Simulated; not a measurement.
**Structure search for Zn2S**

Computed with an electronic-structure code, DFT PBE, scalar-relativistic, plane waves, PAW. All cells share a 420 eV cutoff and Γ-centred k meshes spaced at most about 0.3 Å⁻¹ (about 0.25 or finer for metals, 2π included). No spin polarisation.

Energies over the elements count from the elements' standard structures at the same level, with no fitted energy shifts.

All energies are static (0 K, no zero-point motion). The comparison covers the computed candidates alone. For metals, differences of a few meV/atom aren't resolved. Kohn–Sham gaps at this level usually fall short of measured ones. The reference form of S is held partly by dispersion forces, which this level lacks.

Invented guesses were relaxed alike, and ends that match in structure were merged. ΔE counts from the first row. Coordination counts S atoms around Zn (those within 1.25 times the shortest such distance or 1.15 times the sum of covalent radii; the shortest distance is added where it is long for a bond; a slash parts the counts of unlike sites). The ends were matched against large subsets of the Crystallography Open Database and the Materials Project, so a missing match doesn't prove that a structure is unreported.

| # | reached from | type and space group | atoms | Å³/atom | coordination | ΔE (meV/atom) | gap on mesh (eV) | in databases |
| --- | --- | --- | --- | --- | --- | --- | --- | --- |
| 1 | anti-quartz type (P3_121) | P3_121 (No. 152) | 9 | 26.9 | Zn 2 | 0 | 1.33 | no match |
| 2 | YCd2 type (P-3m1) | anti-cadmium iodide, P-3m1 (No. 164) | 3 | 17.4 | Zn 3 | 4 | 0.00 | no match |
| 3 | Fe2P type (P-62m) | P-62m (No. 189) | 9 | 17.7 | Zn 4/5 from 2.8 Å | 354 | 0.00 | no match |
| 4 | random cell | anti-fluorite, Fm-3m (No. 225) | 3 | 19.7 | Zn 4 | 373 | 0.00 | no match |
| 5 | Li2Pt type (P6/mmm) | AlB2, P6/mmm (No. 191) | 3 | 18.2 | Zn 6 from 3.0 Å | 522 | 0.00 | no match |

The first two are tied within the noise. The first: Space group P3_121 (No. 152), trigonal, a = 6.647 Å, c = 6.327 Å. Zn has 2 S at 2.38–2.40 Å and 1 Zn at 2.38 Å; S has 4 Zn at 2.38–2.40 Å. Its energy over the elements is −0.235 eV/atom. It lies below the elements, which doesn't yet make it stable against other compounds or structures. An observed structure of this formula, if there is one, may be missing.

```cif
data_structure
_symmetry_space_group_name_H-M 'P 1'
_symmetry_Int_Tables_number 1
_cell_length_a 6.6470
_cell_length_b 6.6470
_cell_length_c 6.3274
_cell_angle_alpha 90.000
_cell_angle_beta 90.000
_cell_angle_gamma 120.000
_cell_volume 242.11
loop_
_atom_site_label
_atom_site_type_symbol
_atom_site_fract_x
_atom_site_fract_y
_atom_site_fract_z
_atom_site_occupancy
Zn1 Zn 0.44364 0.33779 0.33860 1
Zn2 Zn 0.66221 0.10585 0.67194 1
Zn3 Zn 0.89415 0.55636 0.00527 1
Zn4 Zn 0.33779 0.44364 0.66140 1
Zn5 Zn 0.10585 0.66221 0.32806 1
Zn6 Zn 0.55636 0.89415 0.99473 1
S1 S 0.48509 0.00000 0.33333 1
S2 S 0.00000 0.48509 0.66667 1
S3 S 0.51491 0.51491 0.00000 1
```

The second: Space group P-3m1 (No. 164), trigonal, a = 3.518 Å, c = 4.858 Å. Zn has 3 S at 2.52 Å and 3 Zn at 2.78 Å; around S lie 6 Zn at 2.52 Å. Counting S atoms around Zn, the first has Zn 2 and the second has Zn 3. Cells relaxed within their symmetry can be saddle points.
